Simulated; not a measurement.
Relaxing FeAs in the rocksalt type

First guess:

```yaml
crystal:
  lattice:
    - [0.00000, 2.38954, 2.38954]
    - [2.38954, 0.00000, 2.38954]
    - [2.38954, 2.38954, 0.00000]
  atoms:
    - { symbol: Fe, position: [0.00000, 0.00000, 0.00000] }
    - { symbol: As, position: [0.50000, 0.50000, 0.50000] }
```

All numbers below come from DFT, PBE, PAW with the program's default frozen-core files, scalar-relativistic.

Cell and atoms relax within the symmetry of the start on a 15×15×15 k mesh with 0.05 eV Fermi–Dirac smearing, from parallel moments.

The start is built from a prototype, known or not as a phase of this compound; the cutoff is 420 eV.

The magnetic state is the one reached from parallel moments; other orders may lie lower.

Problem. What is the pressure of the first guess?

Solution. 13.58 GPa.

Problem. What does it relax to?

Solution. a = 4.983 Å, b = 4.983 Å, c = 4.983 Å, α = 90.00°, β = 90.00°, γ = 90.00° (conventional cell), 15.46 Å³ per atom:
```
CELL_PARAMETERS angstrom
0.00000 2.49140 2.49140
2.49140 0.00000 2.49140
2.49140 2.49140 0.00000
ATOMIC_POSITIONS crystal
Fe 0.00000 0.00000 0.00000
As 0.50000 0.50000 0.50000
```

Problem. How much energy does the relaxation release?

Solution. 72 meV/atom.

Problem. What moment does the relaxed primitive cell (2 atoms) carry?

Solution. 2.41 μB.

Timing: the run behind this (2 atoms in its input) took 79 s of wall time on one thread (processor not recorded). The program was a development build.
